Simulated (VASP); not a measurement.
# Settings for Rb: partial densities around the Fermi level

Rb, Im-3m (no. 229), 1 atom in the cell. PBE, partial densities in energy windows; PAW potentials Rb_sv (PBE set). VASP 6.6.1.

Wanted: states in the windows, as if all were filled within 5 %; shares of the elements in the window within 0.02.

POSCAR:
```
Rb
1.0
   -2.8025000000      2.8025000000      2.8025000000
    2.8025000000     -2.8025000000      2.8025000000
    2.8025000000      2.8025000000     -2.8025000000
Rb
1
Direct
    0.0000000000      0.0000000000      0.0000000000
```

The series start from k mesh: 7 × 7 × 7; Cutoff ENCUT (eV): 500; Smearing SIGMA (eV): 0.05; PREC: Accurate. Each series keeps the choices made before it, and each single choice may use up half of a tolerance. Times cover all steps of a run.

## k mesh

| k mesh | States in the windows, as if all were filled, largest deviation against the largest value | Shares of the elements in the window, largest deviation |
|---|---|---|
| 4 × 4 × 4 | 46 % | 0.000 |
| 5 × 5 × 5 | 29 % | 0.000 |
| 7 × 7 × 7 | 5.7 % | 0.000 |
| 9 × 9 × 9 | 14 % | 0.000 |
| 12 × 12 × 12 | 5.7 % | 0.000 |
| 15 × 15 × 15 | 1.3 % | 0.000 |
| 18 × 18 × 18 (reference) | 0 % | 0.000 |

Chosen: 15 × 15 × 15, the loosest value from which every tighter one stays within half of the tolerance.

## Cutoff ENCUT (eV)

| Cutoff ENCUT (eV) | States in the windows, as if all were filled, largest deviation against the largest value | Shares of the elements in the window, largest deviation |
|---|---|---|
| 250 | 0 % | 0.000 |
| 300 | 0 % | 0.000 |
| 350 | 0 % | 0.000 |
| 400 | 0 % | 0.000 |
| 500 | 0 % | 0.000 |
| 600 | 0 % | 0.000 |
| 750 (reference) | 0 % | 0.000 |

Chosen: 250.

## Smearing SIGMA (eV)

| Smearing SIGMA (eV) | States in the windows, as if all were filled, largest deviation against the largest value | Shares of the elements in the window, largest deviation |
|---|---|---|
| 0.3 | 5.1 % | 0.000 |
| 0.2 | 5.1 % | 0.000 |
| 0.1 | 3.8 % | 0.000 |
| 0.05 | 3.8 % | 0.000 |
| 0.02 (reference) | 0 % | 0.000 |

Chosen: 0.02; the next looser run is off by more than half of the tolerance, so convergence isn't shown beyond this value.

These runs use the 15 × 15 × 15 mesh, and narrower widths need denser meshes.

## PREC

| PREC | States in the windows, as if all were filled, largest deviation against the largest value | Shares of the elements in the window, largest deviation | Time (s) |
|---|---|---|---|
| Accurate | 0 % | 0.000 | 41 |
| Normal | 0.00089 % | 0.000 | 18 |
| Single | 0.00089 % | 0.000 | 32 |

Chosen: Normal, the fastest of those that stay within half of the tolerance.

## All choices together

| Input | States in the windows, as if all were filled, largest deviation against the largest value | Shares of the elements in the window, largest deviation |
|---|---|---|
| program defaults, k points 0.5 per Å apart (naive) | 48 % | 0.000 |
| chosen settings | 0 % | 0.000 |
| reference settings throughout | 0 % | 0.000 |

The chosen settings stay within the tolerance of the reference run, but the reference itself isn't shown to be converged in: k mesh, Smearing SIGMA (eV).

Values of the reference run: States in the windows, as if all were filled: 0.4287, 0.6776, 1.064, 0.3206 electrons a cell; Shares of the elements in the window: 1, 1, 1, 1.

The joint check then changed k mesh from 15 × 15 × 15 to 18 × 18 × 18, and the input below holds these values.

## The input

INCAR.step1:
```
SYSTEM = Rb
PREC = Normal
ENCUT = 250
EDIFF = 1E-6
ISMEAR = 0
SIGMA = 0.02
LASPH = .TRUE.
LREAL = .FALSE.
ALGO = Normal
NELM = 120
LWAVE = .TRUE.
LCHARG = .FALSE.
NBANDS = 14
KPAR = 2
GGA = PE
```

INCAR.step2, as INCAR.step1 but for:
```
- LWAVE = .TRUE.
- KPAR = 2
+ ISTART = 1
+ LWAVE = .FALSE.
+ LPARD = .TRUE.
+ NBMOD = -3
+ EINT = -0.25 0.25
```

INCAR.step3, as INCAR.step2 but for:
```
- EINT = -0.25 0.25
+ EINT = -1 0
```

INCAR.step4 to INCAR.step5 change the same tag again: EINT = 0 1, -3 -1.

KPOINTS:
```
Automatic mesh
0
Gamma
  18 18 18
  0 0 0
```

Commands (each step's output is kept before the next begins):
```
cat potpaw_PBE.64/Rb_sv/POTCAR > POTCAR
cp INCAR.step1 INCAR
mpirun -np 2 vasp_std > vasp.out
cp INCAR.step2 INCAR
mpirun -np 1 vasp_std > vasp.out
cp INCAR.step3 INCAR
mpirun -np 1 vasp_std > vasp.out
cp INCAR.step4 INCAR
mpirun -np 1 vasp_std > vasp.out
cp INCAR.step5 INCAR
mpirun -np 1 vasp_std > vasp.out
```

The chosen input took VASP 6.6.1 18 s on 2 cores (Intel Xeon Platinum 8488C (Sapphire Rapids)), a shared host.
